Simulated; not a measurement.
Two states of TiClO

```
Ti Cl O
1.0
     3.89846    0.02923    0.04643
     0.02607    3.43434   -0.02571
     0.09836   -0.06109    8.48544
Ti Cl O
2 2 2
Direct
  0.99975 0.46978 0.11486
  0.51478 0.96562 0.87851
  0.97891 0.00342 0.29656
  0.42684 0.49543 0.70895
  0.96431 0.98671 0.94674
  0.48761 0.54287 0.05387
```

The numbers come from plane-wave PAW DFT: PBE, with U_eff = 4.21 eV on Ti d (all-electron-ortho-atomic projectors), 420 eV, 5×5×2 (shifted by 0.5, 0, 0 steps) k points, fermi-dirac occupations (width 0.1 eV). Nothing was relaxed.

State A: Ti1 up, Ti2 up (collinear spin). State B: Ti1 up, Ti2 down (collinear spin).

Compare the two self-consistent states.

They are level within 1 meV an atom.

```tsv
state	free energy (meV/atom)	largest moment in a small sphere (μB)	net moment (μB/cell)	gap on mesh (eV)	pressure (GPa)	largest force (eV/Å)
A	0.0	0.70	2.00	2.96	7.6	3.64
B	0.7	0.70	0.00	3.11	7.6	3.64
```

Origin: a strained cell with displaced atoms, so it need not be a known compound. Caveats: an odd or shifted mesh can miss the band edges, so this level's true gap may be smaller; atoms or cell far from equilibrium.

Cost: of two timed runs behind this (inputs of 6 atoms), the shorter took 16 s of wall time and the longer 17 s, on one thread (processor not recorded). The program was a development build.
